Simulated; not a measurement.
**Computed properties of ZrGe3O8 (rutile sites, Cmmm)**

All numbers come from an electronic-structure code. Note: simulated data, non-magnetic, for a generated structure that need not be the stable one.

The cell is ZrGe3O8 on the sites of the rutile structure (relaxed group Cmmm); cell and atoms were relaxed with r2SCAN. It is orthorhombic, Cmmm (No. 65); a = 6.326 Å, b = 6.481 Å, c = 5.971 Å in the conventional setting, 10.20 Å³ an atom. Around Ge lie 6 O at 1.89–1.93 Å; around Ge lie 6 O at 1.88–1.97 Å; around O lie 2 Ge at 1.88–1.89 Å and 1 Zr at 2.06 Å; around O lie 3 Ge at 1.92–1.97 Å; around Zr lie 6 O at 2.06–2.08 Å; around O lie 2 Ge at 1.93 Å and 1 Zr at 2.08 Å.

```cif
data_structure
_symmetry_space_group_name_H-M 'Cmmm'
_symmetry_Int_Tables_number 65
_cell_length_a 6.3260
_cell_length_b 6.4811
_cell_length_c 5.9710
_cell_angle_alpha 90.000
_cell_angle_beta 90.000
_cell_angle_gamma 90.000
_cell_volume 244.81
loop_
_atom_site_label
_atom_site_type_symbol
_atom_site_symmetry_multiplicity
_atom_site_Wyckoff_symbol
_atom_site_fract_x
_atom_site_fract_y
_atom_site_fract_z
_atom_site_occupancy
Ge1 Ge 4 l 0.50000 0.00000 0.24133 1
Ge2 Ge 2 a 0.00000 0.00000 0.00000 1
O1 O 8 o 0.20190 0.00000 0.23014 1
O2 O 4 i 0.50000 0.80426 0.00000 1
Zr1 Zr 2 d 0.00000 0.00000 0.50000 1
O3 O 4 j 0.50000 0.82024 0.50000 1
```

Relaxed lattice by functional, symmetry kept:
```
functional  k mesh  a (Å)  b (Å)  c (Å)  volume (Å³/atom)
       PBE   6×6×4  6.426  6.569  6.032             10.61
    r2SCAN   6×6×4  6.326  6.481  5.971             10.20
    PBEsol   6×6×4  6.348  6.491  5.984             10.27
```

On this one geometry the levels give:
```
  level  k mesh  gap (eV)    kind  edges  least direct gap (eV)
    PBE   6×6×4      2.01  direct      Γ                   2.01
PBE+SOC   6×6×4      2.01  direct      Γ                   2.01
 r2SCAN   6×6×4      2.66  direct      Γ                   2.66
  HSE06   4×4×4      3.81  direct      Γ                   3.81
   PBE0   4×4×4      4.55  direct      Γ                   4.55
```
PBE: smearing of 0.02 eV; the others have fixed occupations.
Wave cutoffs: 420 eV, 500 eV (r2SCAN).

The HSE06 gap is direct at Γ: 3.81 eV. Spin-orbit coupling changes the PBE gap by +0.001 eV, to 2.01 eV.

r2SCAN covers 36 % of the step from PBE to HSE06. Spin-orbit coupling moves the least or the direct gap by up to 0.01 eV, so it can be left out where a tenth of an eV counts. All these functionals give a gap of the same kind, direct.

r2SCAN (ground state on 6×6×4): The clamped-ion dielectric constant comes out as 4.12, 4.21 and 4.62 along x, y and z. Born charges, averaged over directions: Ge +4.31 to +4.40, O -2.40 to -2.17, Zr +5.56 e. The program notes that the ground state's band table doesn't vouch for all the bands that the response reads.

On the PBEsol cell (a = 6.348 Å, b = 6.491 Å, c = 5.984 Å), with PBEsol: All optical modes at Γ are real, from 48 to 814 cm⁻¹ without the longitudinal term; this says nothing of other wave vectors. The long-range field leaves the highest mode where it is. The program warns that the force constants, and all that is formed from them, aren't settled on this k mesh. The electronic dielectric tensor ε∞ is 4.58, 4.68 and 5.13 along x, y and z. With the ions relaxed, ε⁰ is 66, 23 and 16 along x, y and z. Born charges, averaged over directions: Ge +4.31 to +4.41, O -2.41 to -2.17, Zr +5.65 e. The program notes that the ground state's band table doesn't vouch for all the bands that the response reads.

Only the levels marked +SOC include spin-orbit coupling.

The meshes of the hybrids are coarse, so their gaps aren't converged to the digits shown.

Timing: 10 timed runs behind this needed 6.2 to 91 s of wall time each (median 17 s), on one NVIDIA H100 GPU, with 2 threads of AMD EPYC 7R13 (Zen 3). For example: PBE band structure, 6.2 s; r2SCAN single point, 7.4 s; PBE relaxation, 14 s; PBEsol relaxation, 16 s; PBE0 single point, 73 s; HSE06 single point, 90 s. Each time covers all that its run computed. The hosts were shared, so the times are rough. The program was a development build.
